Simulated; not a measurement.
## Structure search for CsSe₂

These are results of DFT PBE, scalar-relativistic, plane waves, PAW, not measurements. Settings: cutoff 420 eV, Γ-centred meshes spaced at most about 0.3 Å⁻¹, and about 0.25 Å⁻¹ or finer for metals (2π included), Gaussian smearing. No spin polarisation.

Energies over the elements count from the elements' standard structures at the same level, with no fitted energy shifts.

These are static total energies at zero pressure. Larger cells and other orderings weren't all tried, so the list isn't exhaustive. In Fm-3m an odd number of electrons in the primitive cell allows no gap without spin; a larger cell or a magnetic state could open one. A magnetic state wasn't ruled out in cells without spin, among them P4/nmm, Fd-3m, Fm-3m. The reference form of Se is held partly by dispersion forces, which this level lacks.

Invented guesses were relaxed alike, and ends that match in structure were merged. ΔE counts from the first row. Coordination counts Se atoms around Cs (those within 1.25 times the shortest such distance or 1.15 times the sum of covalent radii; a plus sign parts nearer from farther groups). The ends were matched against large subsets of the Crystallography Open Database and the Materials Project, so a missing match doesn't prove that a structure is unreported.

| # | reached from | type and space group | atoms | Å³/atom | coordination | ΔE (meV/atom) | gap on mesh (eV) | in databases |
| --- | --- | --- | --- | --- | --- | --- | --- | --- |
| 1 | ThAs2 type (P4/nmm) | P4/nmm (No. 129) | 6 | 33.3 | Cs 5+4 | 0 | 0.00 | no match |
| 2 | cubic Laves (C15) type (Fd-3m) | Fd-3m (No. 227) | 6 | 29.2 | Cs 12 | 136 | 0.00 | no match |
| 3 | Li2Te type (Fm-3m) | fluorite, Fm-3m (No. 225) | 3 | 42.5 | Cs 8 | 887 | 0.00 | no match |

The lowest: Space group P4/nmm (No. 129), tetragonal, a = 4.027 Å, c = 12.339 Å. Cs is surrounded by 1 Se at 3.38 Å, 4 Se at 3.62 Å, 4 Cs at 4.03 Å and 4 Se at 4.10 Å; around Se on a site of symmetry -4m2 lie 4 Se at 2.85 Å and 4 Cs at 3.62 Å; Se on a site of symmetry 4mm is surrounded by 4 Se at 2.88 Å, 1 Cs at 3.38 Å, 4 Se at 4.03 Å and 4 Cs at 4.10 Å. Its energy over the elements is −0.54 eV/atom. Whether it is stable depends on the other phases of the system, which aren't compared here. An observed structure of this formula, if there is one, may be missing.

```xyz
6
Lattice="4.0266 0.0000 0.0000 0.0000 4.0266 0.0000 0.0000 0.0000 12.3392" Properties=species:S:1:pos:R:3 pbc="T T T"
Cs    2.0133    0.0000    3.0033
Cs    0.0000    2.0133    9.3359
Se    0.0000    0.0000    0.0000
Se    2.0133    2.0133    0.0000
Se    2.0133    0.0000    6.3874
Se    0.0000    2.0133    5.9518
```

The second: Space group Fd-3m (No. 227), cubic, a = 8.887 Å. Around Cs lie 12 Se at 3.68 Å and 4 Cs at 3.85 Å; Se is surrounded by 6 Se at 3.14 Å and 6 Cs at 3.68 Å. Counting Se atoms around Cs, the first has Cs 5+4 and the second has Cs 12. Cells relaxed within their symmetry can be saddle points.

Space group Fd-3m:1 (No. 227). a = 8.887 Å, b = 8.887 Å, c = 8.887 Å, α = 90.00°, β = 90.00°, γ = 90.00°
```
atom  site  symmetry       x       y       z
  Cs    8a      -43m  0.5000  0.0000  0.5000
  Se   16d      .-3m  0.1250  0.6250  0.1250
```

Some types were kept out of the candidates beforehand, so the set may lack a known form.
